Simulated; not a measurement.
The elements of this relaxed trial crystal are hidden behind letters.

```
lattice vectors (Å)
  -2.7842    2.7842    5.5441
   2.7842   -2.7842    5.5441
   2.7842    2.7842   -5.5441
fractional positions
X 0.7500 0.2500 0.5000
X 0.5000 0.5000 0.0000
X 0.2500 0.7500 0.5000
Z 0.0000 0.0000 0.0000
Q 0.8667 0.3959 0.0000
Q 0.6041 0.6041 0.4708
Q 0.3959 0.8667 0.0000
Q 0.1333 0.1333 0.5292
```

Level of theory: DFT PBE, scalar-relativistic, plane waves, PAW. The final run on the 8-atom cell used 420 eV, a Γ-centred 8×8×8 mesh, 0.02 eV smearing and no spin polarisation.

```
Space group                              : I-42m (No. 121)
Conventional cell                        : a = 5.568 Å, c = 11.088 Å
Volume per atom                          : 21.49 Å³
Density                                  : 4.22 g/cm³
Energy over the elements                 : −0.772 eV/atom
Gap on the 8×8×8 mesh of the 8-atom cell : 1.68 eV
```

Energies are uncorrected and count from the elements' standard states at the same level.

**Question.** X is a d-block element of period 4, Z is a d-block element of period 5 and Q is a p-block element of period 3. Which elements are they?

**Answer.** X = Zn, Z = Cd, Q = S, so the formula is Zn3CdS4. Density times volume gives a mean mass of 4.22 × 21.49/1.6605 = 54.6 u per atom, and this set has 54.6 u. Zn on a site of symmetry -4 has 4 S at 2.37 Å; Cd has 4 S at 2.54 Å; S is surrounded by 3 Zn at 2.36–2.37 Å and 1 Cd at 2.54 Å; 1 more site not described. Other sets within the hints have nearly the same mass, so mass alone doesn't settle it; this one was computed.

Kohn–Sham gaps at this level usually fall short of measured ones. A later test with randomly moved atoms came back to the same energy, though modes that don't fit the test's cell weren't probed.

Wall-clock times with 8 atoms in the input, where recorded: PBE single point, 11 s; PBE cell relaxation (2 runs), 70 s to 2.3 min each. They ran on one thread of Intel Xeon at 2.7 GHz. Launch command: `dft run input.yaml --threads 1 --pin off --max-ram 2560MiB --backend cpu --events-out ev --progress --plain --runs-dir out`. This isn't a like-for-like benchmark. The hosts were shared with other jobs. The program was a development build.
